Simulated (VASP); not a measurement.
Input of a VASP 6.6.1 run:

File INCAR:

```
ALGO = Normal
DIPOL = 0.5 0.5 0.500
EDIFF = 1E-6
EDIFFG = -0.01
ENCUT = 520
GGA = PE
IBRION = 2
IDIPOL = 3
ISIF = 2
ISMEAR = 0
IVDW = 12
KPAR = 4
LASPH = True
LCHARG = False
LDIPOL = True
LREAL = False
LWAVE = False
NELM = 120
NSW = 90
PREC = Accurate
SIGMA = 0.03
```

KPOINTS

```
k-points
0
Gamma
  6 6 1
```

POSCAR

```
CaSe
1.0
    4.1557372200      0.0000000000      0.0000000000
    0.0000000000      4.1557372200      0.0000000000
    0.0000000000      0.0000000000     28.6927500000
Ca Se
6 6
Direct
    0.0000000000      0.0000000000      0.2439640700
    0.5000000000      0.5000000000      0.3463784400
    1.0000000000      1.0000000000      0.4487928100
    0.5000000000      0.5000000000      0.5512071900
    1.0000000000      1.0000000000      0.6536215600
    0.5000000000      0.5000000000      0.7560359300
    0.5000000000      0.5000000000      0.2439640700
    0.0000000000      1.0000000000      0.3463784400
    0.5000000000      0.5000000000      0.4487928100
    0.0000000000      1.0000000000      0.5512071900
    0.5000000000      0.5000000000      0.6536215600
    0.0000000000      1.0000000000      0.7560359300
```

Potentials or basis: VASP PAW PBE potentials, release 64 (Ca_sv, Se).

The run is started by

```sh
$ cat potpaw_PBE.64/Ca_sv/POTCAR potpaw_PBE.64/Se/POTCAR > POTCAR
$ mpirun -np 4 vasp_std > vasp.out
```

Problem. Predict the dispersion energy per atom.

Solution. -0.313 eV.

Problem. What does it give for the energy gained by relaxing?

Solution. 4.2 meV/atom.

Problem. What does it give for the band gap on the k mesh?

Solution. 2.07 eV, direct.

Step by step:
```tsv
step	energy change (eV)	largest force (eV/Å)	pressure (GPa)
1	0.0000	0.3802	-0.38
2	-0.0215	0.2720	-0.38
3	-0.0417	0.1803	-0.35
4	-0.0475	0.0893	-0.35
5	-0.0493	0.0572	-0.36
6	-0.0502	0.0372	-0.36
7	-0.0506	0.0141	-0.36
8	-0.0507	0.0060	-0.36
```

Expect the measured gap to be larger: semilocal functionals such as PBE lack the derivative discontinuity.

Cost: the PBE+D3(BJ) relaxation behind this (12 atoms in its input) needed 8.8 min on 4 MPI ranks of AMD EPYC 9R45 (Zen 5). The host was shared with other jobs, which can slow a run.
